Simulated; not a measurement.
Relaxing manganese (beta-Sn type)

The calculation used DFT, revPBE, plane waves (420 eV) with PAW, scalar-relativistic. (PAW data from PBE, frozen cores regenerated.)

k-point mesh 14×14×10, Fermi-Dirac smearing 0.05 eV, starting moments 3.00, -3.00 μB. Cell and atoms relax.

Starting structure:

```yaml
crystal:
  lattice:
    - [-2.2438589898, 2.2438589898, 1.2251470084]
    - [2.2438589898, -2.2438589898, 1.2251470084]
    - [2.2438589898, 2.2438589898, -1.2251470084]
  atoms:
    - { symbol: Mn, position: [0.0, 0.0, 0.0], spin: 3.0 }
    - { symbol: Mn, position: [0.75, 0.25, 0.5], spin: -3.0 }
hamiltonian:
  xc: revpbe
  pseudopotentials:
    kind: paw
    paw:
      Mn: "pseudopotentials/Mn.paw"
basis:
  ecutwfc: 420
  fft_grid_basis: typed
kpoints:
  mp_grid: { grid: [14, 14, 10], shift: [0, 0, 0] }
magnetization:
  spin_polarized: true
scf:
  occupations: { method: fermi_dirac, width: 0.05 }
relax:
  max_steps: 60
  f_tol: 0.01
  cell: {}
output:
  write_density: true
  write_potential: true
  elf: true
  volumetric_format: npy
```

Q: The pressure at the start is 7.9 GPa. By how much does the volume change?

A: From 12.34 to 11.49 Å³ per atom, -6.9 %. The final cell has a = 2.459 Å, b = 4.585 Å, c = 8.152 Å.

The cell has left the beta-Sn structure type; it ends in C2/c.

Q: How much energy does the relaxation gain?

A: 366.5 meV per atom.

The k-point mesh keeps fewer symmetry operations than the starting structure has, so the cell can leave it.

Q: Which magnetic state does it end in?

A: antiferromagnetic, largest moment 1.38 μB in the atomic sphere; moments 1.38, -1.38 μB.

The revPBE relaxation behind this (2 atoms in its input) needed 9.1 min on 2 threads of Intel Xeon 6975P-C (Granite Rapids), with a peak memory of 0.9 GiB. The command was `dft run input.yaml --threads 2 --pin off --max-ram 5120MiB --backend cpu --events-out ev --progress --plain --runs-dir out`. The host was shared, so the time is rough. The program was a development build.
